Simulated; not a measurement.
Computed with an electronic-structure code, DFT PBE, scalar-relativistic, plane waves, PAW. Settings: cutoff 420 eV, Γ-centred meshes spaced at most about 0.3 Å⁻¹, and about 0.25 Å⁻¹ or finer for metals (2π included), Gaussian smearing. Spin is collinear in cells that carry moments; the others ran without spin or lost their moments.

All energies are static (0 K, no zero-point motion).

Question: Order these relaxed structures of ZrO₅ by energy, lowest first, with the energy over the lowest of them.
A. (parallel moments up to 0.3 μB) Space group P6/mmm (No. 191), hexagonal, a = 4.290 Å, c = 5.626 Å. Zr is surrounded by 8 O at 2.14–2.18 Å; around O on a site of symmetry mmm lie 2 Zr at 2.14 Å and 4 O at 2.14 Å; O on a site of symmetry 6mm is surrounded by 1 O at 1.26 Å and 1 Zr at 2.18 Å.
B. (no moments) Space group P-62m (No. 189), hexagonal, a = 3.831 Å, c = 4.948 Å. Zr is surrounded by 6 O at 2.21 Å and 6 O at 2.64 Å; around O on a site of symmetry m2m lie 2 O at 1.58 Å, 4 O at 2.59 Å and 2 Zr at 2.64 Å; O on a site of symmetry -6 has 3 Zr at 2.21 Å and 3 O at 2.21 Å.
C. (no moments) Space group P4/mmm (No. 123), tetragonal, a = 2.879 Å, c = 10.661 Å. Zr has 8 O at 2.32 Å and 4 Zr at 2.88 Å; O on a site of symmetry 4mm is surrounded by 1 O at 1.26 Å and 4 O at 2.13 Å; O on a second site of symmetry 4mm has 1 O at 2.22 Å, 4 Zr at 2.32 Å and 4 O at 2.88 Å; O on a site of symmetry 4/mmm is surrounded by 8 O at 2.13 Å (long against covalent radii, as for large ions).

Answer: A (0 meV/atom), B (415 meV/atom), C (665 meV/atom). Counting O atoms around Zr (those within 1.25 times the shortest such distance or 1.15 times the sum of covalent radii, 1.27 where that leaves under three; a plus sign parts nearer from farther groups): A has Zr 8; B has Zr 6+6; C has Zr 8. A holds O–O pairs (shortest 1.26 Å, as in O₂); B holds O–O units of three or more atoms (shortest 1.58 Å); C holds O–O pairs (shortest 1.26 Å, as in O₂). All come from invented guesses. The lowest form computed isn't among them: it has space group P6/mmm (No. 191), 10.4 Å³/atom and lies 35 meV/atom below the best shown.

Weakly bound directions are ill-defined at this level, which has no dispersion term (P4/mmm), and this can change margins and order among such cells. O stands nearly free of neighbours here, and without spin polarisation the energy of such atoms comes out too high. Another magnetic order may lie lower. Cells relaxed within their symmetry can be saddle points. Some structure types and database cells were kept out of the candidates from the start, so a known form may be missing.
